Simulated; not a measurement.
## Structures of Ga2SbP: which is lowest?

Plane-wave DFT with scalar-relativistic PAW potentials, cutoff 420 eV, Γ-centred meshes chosen by cell and gap, Gaussian smearing with energies taken to zero width. Every cell was relaxed (cell and atoms) in a run of its own, within the symmetry of its start. Functional: PBEsol.

Relaxed structures (starts from databases or built by putting these elements on another compound's sites):
A. R3m, 4 atoms in the computed cell, a = 4.083 Å, c = 20.097 Å; sites (symmetry × multiplicity) Ga 3m × 3 + 3m × 3, Sb 3m × 3, P 3m × 3; start: built
B. P3m1, 4 atoms in the computed cell, a = 4.068 Å, c = 6.738 Å; sites (symmetry × multiplicity) Ga 3m. × 1 + 3m. × 1, Sb 3m. × 1, P 3m. × 1; start: built

Task: Rank them by energy. Could pressure change the order?

Result:
| structure | group | E − E(lowest) (meV/atom) | V (Å³/atom) | gap on mesh (eV) |
| --- | --- | --- | --- | --- |
| A | R3m | 0.0 | 24.18 | 0.00 |
| B | P3m1 | 10.4 | 24.14 | 0.00 |

A is lowest, 10 meV/atom under B. The two lowest differ in volume by under 3 %, too little for a first-order estimate of what pressure does to that pair (other pairs aren't weighed here); with rigid cells even 3 % in favour of the higher one would need about 2 GPa. Other structures may lie lower than all of these, and vibrations aren't counted.

Spin-orbit coupling is left out, which matters for the bands of heavy elements.

Timing: of two timed runs behind this (PBEsol cell relaxation; inputs of 4 atoms), the shorter took 29 s of wall time and the longer 1.9 min, on 2 threads of Arm Neoverse V2 or Intel Xeon 6975P-C (Granite Rapids). Launch command: `dft run input.yaml --threads 2 --pin off --max-ram 7168MiB --backend cpu --events-out ev --progress --plain --runs-dir out`. The hosts were shared with other jobs. The program was a development build.
